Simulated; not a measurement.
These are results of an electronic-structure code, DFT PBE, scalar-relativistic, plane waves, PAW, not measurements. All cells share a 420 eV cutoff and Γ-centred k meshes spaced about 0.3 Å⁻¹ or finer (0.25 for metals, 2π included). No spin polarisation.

Temperature and zero-point effects are left out.

Two relaxed structures of Sn5As3:

A. Space group P4/mmm (No. 123), tetragonal, a = 3.626 Å, c = 15.107 Å. Sn on a site of symmetry 4mm has 4 As at 2.97 Å and 9 Sn at 3.45–3.63 Å; around Sn on a second site of symmetry 4mm lie 4 As at 3.06 Å, 1 Sn at 3.33 Å, 8 Sn at 3.54–3.63 Å and 1 As at 3.94 Å; Sn on a site of symmetry 4/mmm has 8 As at 3.22 Å and 6 Sn at 3.45–3.63 Å; As on a site of symmetry 4mm has 4 Sn at 2.97 Å, 4 Sn at 3.22 Å, 4 As at 3.63 Å, 1 As at 3.91 Å and 1 Sn at 3.94 Å; As on a site of symmetry 4/mmm has 8 Sn at 3.06 Å.

B. Space group P4/mmm (No. 123), tetragonal, a = 3.654 Å, c = 14.932 Å. Around Sn on a site of symmetry 4mm lie 4 As at 2.89 Å and 9 Sn at 3.40–3.65 Å; Sn on a second site of symmetry 4mm has 4 As at 3.08 Å, 1 Sn at 3.35 Å, 4 As at 3.45 Å and 5 Sn at 3.59–3.65 Å; Sn on a site of symmetry 4/mmm has 8 Sn at 3.40 Å, 2 As at 3.51 Å and 4 Sn at 3.65 Å; As on a site of symmetry 4mm is surrounded by 4 Sn at 2.89 Å, 5 Sn at 3.45–3.51 Å, 4 As at 3.65 Å and 1 As at 3.96 Å; around As on a site of symmetry 4/mmm lie 8 Sn at 3.08 Å, 4 As at 3.65 Å and 2 As at 3.96 Å.

**Question.** Which arrangement of the elements on these sites is preferred, and by what margin?

**Answer.** A is lower, by 22 meV/atom. The two share one framework of sites and differ in which element sits where. A has space group P4/mmm (No. 123), 24.8 Å³/atom and no gap on its mesh; B has space group P4/mmm (No. 123), 24.9 Å³/atom and no gap. Counting As atoms around Sn (those within 1.25 times the shortest such distance or 1.15 times the sum of covalent radii; the shortest distance is added where it is long for a bond; a slash parts the counts of unlike sites), A has Sn 4/4 from 3.1 Å/8 from 3.2 Å and B has Sn 2 from 3.5 Å/4/4+4 from 3.1 Å. Even the lower one lies +0.09 eV/atom against the reference forms of the elements (uncorrected), so neither is stable at this level. Both come from invented guesses. The lowest form computed isn't among them: it has space group Pm-3m (No. 221), 25.7 Å³/atom and lies 86 meV/atom below the best shown.

For metals, differences of a few meV/atom aren't resolved. Weakly bound directions are ill-defined at this level, which has no dispersion term (P4/mmm at 24.8 Å³/atom), and this can change margins and order among such cells. In P4/mmm at 24.8 Å³/atom, P4/mmm at 24.9 Å³/atom an odd number of electrons in the primitive cell allows no gap without spin; a larger cell or a magnetic state could open one.

Run times: 12 of the runs behind this (PBE cell relaxation; inputs of 8 to 16 atoms) needed 11 s to 9.2 min of wall time each (median 67 s), on one thread of Intel Xeon 6975P-C (Granite Rapids). Launch command: `dft run input.yaml --threads 1 --pin off --max-ram 2560MiB --backend cpu --events-out ev --progress --plain --runs-dir out`. The hosts were shared, so the times are rough. The program was a development build.
